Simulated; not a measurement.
## A trial form of GaTe3S

Computed with an electronic-structure code, DFT PBE, scalar-relativistic, plane waves, PAW. Cutoff 420 eV, Gaussian smearing, Γ-centred meshes. Cell and atoms relax first on a coarse mesh and then on a finer one. In between, the cell is made exact in the group found at 0.06 Å. In metals the finer mesh still leaves noise of several meV/atom or more. The steps can't lower the symmetry of their start. No spin polarisation.

Recipe of this trial structure of GaTe3S: random cell by space group and Wyckoff sites (Pm-3m, No. 221). The dimensions are guesses.

```cif
data_structure
_symmetry_space_group_name_H-M 'Pm-3m'
_symmetry_Int_Tables_number 221
_cell_length_a 5.5486
_cell_length_b 5.5486
_cell_length_c 5.5486
_cell_angle_alpha 90.000
_cell_angle_beta 90.000
_cell_angle_gamma 90.000
_cell_volume 170.82
loop_
_atom_site_label
_atom_site_type_symbol
_atom_site_symmetry_multiplicity
_atom_site_Wyckoff_symbol
_atom_site_fract_x
_atom_site_fract_y
_atom_site_fract_z
_atom_site_occupancy
Ga1 Ga 1 a 0.00000 0.00000 0.00000 1
Te1 Te 3 d 0.50000 0.00000 0.00000 1
S1 S 1 b 0.50000 0.50000 0.50000 1
```

The zero of energy is the elements' standard structures at the same level; no fitted shifts are applied.

Q: Where does the relaxation end?

A: The symmetry stays Pm-3m (No. 221). The volume per atom shrinks by 11.7 %, from 34.2 to 30.2 Å³. The shortest distance goes from 2.77 Å (Ga–Te) to 2.66 Å (Ga–Te). Conventional cell: a = 5.324 Å. Ga is surrounded by 6 Te at 2.66 Å; Te is surrounded by 2 Ga at 2.66 Å, 4 S at 3.76 Å and 8 Te at 3.76 Å; around S lie 12 Te at 3.76 Å (long against covalent radii, as for large ions).

Space group Pm-3m (No. 221). a = 5.324 Å, b = 5.324 Å, c = 5.324 Å, α = 90.00°, β = 90.00°, γ = 90.00°
| atom | site | symmetry | x | y | z |
| --- | --- | --- | --- | --- | --- |
| Ga | 1a | m-3m | 0.0000 | 0.0000 | 0.0000 |
| Te | 3d | 4/mm.m | 0.5000 | 0.0000 | 0.0000 |
| S | 1b | m-3m | 0.5000 | 0.5000 | 0.5000 |

Q: Give its energy and gap.

A: The formation energy is +0.73 eV/atom. The gap on the 8×8×8 mesh of the 5-atom cell is 0 eV (a metal).

A positive value: parting into the elements would lower its energy.

The last run used Gaussian smearing of 0.10 eV. Spin–orbit coupling, which can matter for Te, is left out. An odd number of electrons in the primitive cell allows no gap without spin; a larger cell or a magnetic state could open one. S stands nearly free of neighbours here, and without spin polarisation the energy of such atoms comes out too high. The cell is a metal run without spin; a magnetic state may lie lower. The reference forms of S and Te are held partly by dispersion forces, which this level lacks. A structure relaxed within its symmetry needn't be a true minimum. In all, the 3 runs took 2.3 min on 1 thread of Intel(R) Xeon(R) Processor @ 2.50GHz (Skylake/Cascade Lake), on a shared host. Another cell of GaTe3S relaxed alike, in P4mm, lies 0.59 eV/atom lower, so this cell isn't the stable form at this level.
